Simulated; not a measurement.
Relaxed bulk YbSe, space group Fm-3m (No. 225):

```xyz
2
Lattice="0.0000 2.9280 2.9280 2.9280 0.0000 2.9280 2.9280 2.9280 0.0000" Properties=species:S:1:pos:R:3 pbc="T T T"
Yb    2.9280    2.9280    2.9280
Se    0.0000    0.0000    0.0000
```

Miller indices refer to the conventional cell of Fm-3m (No. 225), a = 5.856 Å, b = 5.856 Å, c = 5.856 Å, α = 90.00°, β = 90.00°, γ = 90.00°.

The (111) slab of 7 planes, 10.1 Å thick with 15 Å of vacuum as cut; outer planes Yb (top) and Yb (bottom).

All numbers below come from DFT PBE, scalar-relativistic, plane waves, PAW. Settings: cutoff 420 eV, Γ-centred mesh 9×9×1 on the computed 7-atom cell, Gaussian smearing of 0.10 eV; no spin polarisation. A dipole correction removes the field between periodic images along c.

The slab isn't stoichiometric (Yb4Se3), so its surface energy depends on the chemical potentials; it is given with the excess atoms taken from the elements' standard states.

With the atoms at the bulk's places:

```yaml
Surface_energy_in_the_limit_rich_in_the_excess_atoms'_elements: 0.91 J/m²
Work_function: 3.59 eV
```

Question: What changes when all atoms relax?

Answer: The energy falls by 0.007 J/m² a face, and the largest move is 0.07 Å.

For the relaxed slab, the surface energy in the limit rich in the excess atoms' elements is 0.91 J/m². The work function is 3.57 eV.

| plane (bottom to top) | atoms | spacing to next, bulk (Å) | relaxed (Å) | change (%) |
| --- | --- | --- | --- | --- |
| 1 | Yb | 1.690 | 1.764 | +4.4 |
| 2 | Se | 1.690 | 1.693 | +0.1 |
| 3 | Yb | 1.690 | 1.682 | -0.5 |
| 4 | Se | 1.690 | 1.682 | -0.5 |
| 5 | Yb | 1.690 | 1.693 | +0.1 |
| 6 | Se | 1.690 | 1.764 | +4.4 |
| 7 | Yb |  |  |  |

Slabs this thin can still miss converged surface energies by a few hundredths of a J/m² and work functions by about a tenth of an eV. Other terminations of this plane can be more stable.

Spin-orbit coupling is left out, which matters for the bands of heavy elements. Without a Hubbard U the f levels lie too near the Fermi level, so gaps, band edges and the localisation of f electrons are unreliable.

Relaxation barely alters this Yb-terminated surface: the outermost Yb planes move outward, widening the first spacing by 4.4 %, while every deeper spacing stays within 0.5 % of its bulk value. In an ionic picture, YbSe(111) stacks oppositely charged planes, and the extra Yb leaves electrons beyond those needed to fill the Se p shell. These electrons probably occupy Yb s- and d-derived states at the two faces, where they compensate the polarity. The outer Yb would then be less positive and less strongly attracted to the Se beneath, which suggests why it moves outward. Screening by the same electrons would help confine the distortion to the surface.

The shift in work function from 3.59 to 3.57 eV is too small to establish a relaxation effect. The surface energy of 0.91 J/m² applies to the Yb-rich limit and rises as the Yb chemical potential falls. Whether ordered Yb vacancies or another lateral reconstruction would compensate the polarity at lower energy remains open, since the small surface cell excludes them.

Wall times, where recorded: PBE cell relaxation (2 atoms), 13 s; PBE single point (2 runs, 2 to 7 atoms), 9.3 to 45 s each; PBE relaxation (7 atoms), 2.6 min. They ran on 2 threads of Arm Neoverse V1. Launch command: `dft run input.yaml --threads 2 --pin off --max-ram 4096MiB --backend cpu --events-out ev --progress --plain --runs-dir out`. Each time covers all that its run computed. The hosts were shared, so the times are rough. The program was a development build.
